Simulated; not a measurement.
Method: DFT PBE, scalar-relativistic, plane waves, PAW. All cells share a 420 eV cutoff and Γ-centred k meshes spaced at most about 0.3 Å⁻¹ (about 0.25 or finer for metals, 2π included). No spin polarisation in the final relaxations.

These are static total energies at zero pressure. All come from trial cells, and lower structures may exist.

**Question.** These unrelaxed guesses for LuSc2N3 are each relaxed within their symmetry. Order them by the energy at which they end, lowest first.
A.

```
Lu Sc N
1.0
     4.14170    0.00000    0.00000
    -2.07085    3.58681    0.00000
     0.00000    0.00000    6.88245
Lu Sc N
1 2 3
Direct
  0.00000 0.00000 0.38593
  0.33333 0.66667 0.27952
  0.66667 0.33333 0.27952
  0.33333 0.66667 0.55638
  0.66667 0.33333 0.55638
  0.00000 0.00000 0.98555
```

B.

```
Lu Sc N
1.0
     4.67202    0.00000    0.00000
    -2.33601    4.04609    0.00000
     0.00000    0.00000    5.69831
Lu Sc N
1 2 3
Direct
  0.00000 0.00000 0.50000
  0.66667 0.33333 0.77005
  0.33333 0.66667 0.22995
  0.50000 0.00000 0.00000
  0.50000 0.50000 0.00000
  0.00000 0.50000 0.00000
```

C.

```
Lu Sc N
1.0
     2.56018    1.47812    4.12077
    -2.56018    1.47812    4.12077
     0.00000   -2.95624    4.12077
Lu Sc N
1 2 3
Cartesian
  0.0000 0.0000 6.1812
  0.0000 0.0000 1.5275
  0.0000 0.0000 10.8349
  -1.2801 -0.7391 4.1208
  0.0000 1.4781 4.1208
  1.2801 -0.7391 4.1208
```

D.

```
Lu Sc N
1.0
     3.78203    0.00000    0.00000
     0.00000    3.78203    0.00000
     0.00000    0.00000    6.68319
Lu Sc N
1 2 3
Direct
  0.50000 0.50000 0.00000
  0.00000 0.50000 0.50000
  0.50000 0.00000 0.50000
  0.50000 0.50000 0.66259
  0.50000 0.50000 0.33741
  0.00000 0.00000 0.50000
```

**Answer.** C (ends in R-3m, 0 meV/atom), D (ends in P4/mmm, 86 meV/atom), B (ends in P6/mmm, 281 meV/atom), A (ends in P6/mmm, 0.60 eV/atom).

Cells relaxed within their symmetry can be saddle points. Some structure types and database cells were kept out of the candidates from the start, so a known form may be missing.

Time and hardware: 4 of the runs behind this (PBE cell relaxation; inputs of 6 atoms) took 85 s to 3.4 min of wall time each, on one thread of Arm Neoverse V1. Launch command: `dft run input.yaml --threads 1 --pin off --max-ram 2560MiB --backend cpu --events-out ev --progress --plain --runs-dir out`. The hosts were shared, and the program was a development build.
